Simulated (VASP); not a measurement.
# PbSe: transport in the constant relaxation-time approximation, by functional and spin-orbit coupling

PbSe, Fm-3m (no. 225), 2 atoms in the cell.

| Functional | Spin-orbit coupling | Variation | Dense mesh (KPOINTS_ELPH) | Electron mobility at 300 K (cm^2/(V s)) | Hole mobility at 300 K (cm^2/(V s)) | Electrons less holes for that mobility (10^18 cm^-3) | Holes less electrons for that mobility (10^18 cm^-3) | Seebeck coefficient under electron doping at 300 K (uV/K) |
|---|---|---|---|---|---|---|---|---|
| PBE | no | as recommended | 45 × 45 × 45 | 140 | 152 | 5.00 | 5.00 | -212 |
| PBEsol | no | as recommended | 45 × 45 × 45 | 152 | 160 | 5.00 | 5.00 | -201 |
| LDA | no | as recommended | 45 × 45 × 45 | 158 | 166 | 5.00 | 5.00 | -195 |
| r2SCAN | no | as recommended | 45 × 45 × 45 | 123 | 145 | 5.00 | 5.00 | -231 |
| PBE | no | no spin-orbit coupling, the same coarser mesh | 30 × 30 × 30 | 162 | 173 | 5.00 | 5.00 | -217 |
| PBE | no | range of temperatures, another relaxation time | 45 × 45 × 45 | 280 | 303 | 5.00 | 5.00 | -212 |
| PBE | no | linear energy grid | 45 × 45 × 45 | 140 | 152 | 5.00 | 5.00 | -212 |
| PBE | no | band velocities written | 8 × 8 × 8 | 85 | 64 | 5.00 | 5.00 | -153 |
| PBE | no | carriers typed another way | 45 × 45 × 45 | 152 | 165 | 1.00 | 1.00 | -338 |
| PBE | yes | spin-orbit coupling on, coarser mesh | 30 × 30 × 30 | 167 | 145 | 5.00 | 5.00 | -205 |

Limits: Conductivity, mobility and heat conductivity scale with the typed relaxation time, here the same at all temperatures, so the change of scattering with temperature is missing; rows 1, 2, 3, 4, 5, 6, 7, 8, 9: runs without spin-orbit coupling miss its shifts and splittings of the bands, which are large with heavy elements; convergence in the dense mesh isn't shown: a finer one can change the values by tens of percent, and electrons in a sharp valley severalfold.

## Input of the first row

INCAR:
```
SYSTEM = PbSe
PREC = Accurate ; ENCUT = 320
EDIFF = 1E-8 ; LREAL = .FALSE.
LASPH = .TRUE. ; LWAVE = .FALSE.
LCHARG = .FALSE. ; ALGO = Normal
NELM = 100 ; ISMEAR = 0
SIGMA = 0.01 ; EFERMI = MIDGAP
GGA = PE ; ELPH_MODE = TRANSPORT
ELPH_SCATTERING_APPROX = CRTA ; TRANSPORT_RELAXATION_TIME = 1E-14
ELPH_ISMEAR = -24 ; ELPH_SELFEN_TEMPS = 150 300 450 600
ELPH_SELFEN_CARRIER_DEN = -5e19 -5e18 5e18 5e19 ; TRANSPORT_NEDOS = 2001
ELPH_FERMI_NEDOS = 2001 ; KPAR = 4
```

KPOINTS:
```
k-points
0
Gamma
  6 6 6
```

KPOINTS_ELPH:
```
Automatic mesh
0
Gamma
  45 45 45
  0 0 0
```

POSCAR:
```
PbSe
1.0
    0.0000000000      3.0606500000      3.0606500000
    3.0606500000      0.0000000000      3.0606500000
    3.0606500000      3.0606500000      0.0000000000
Pb Se
1 1
Direct
    0.0000000000      0.0000000000      0.0000000000
    0.5000000000      0.5000000000      0.5000000000
```

Commands:
```
cat potpaw_PBE.64/Pb_d/POTCAR potpaw_PBE.64/Se/POTCAR > POTCAR
mpirun -np 4 vasp_std > vasp.out
```

Changes of the last row against the first:
```
+ LSORBIT = True
+ GGA_COMPAT = False
+ MAGMOM = 6*0
- mpirun -np 4 vasp_std > vasp.out
+ mpirun -np 4 vasp_ncl > vasp.out
(KPOINTS_ELPH)
-  45 45 45
+  30 30 30
```

VASP 6.6.1 took 100 s on 4 cores (AMD EPYC 9R45 (Zen 5)), a shared host.
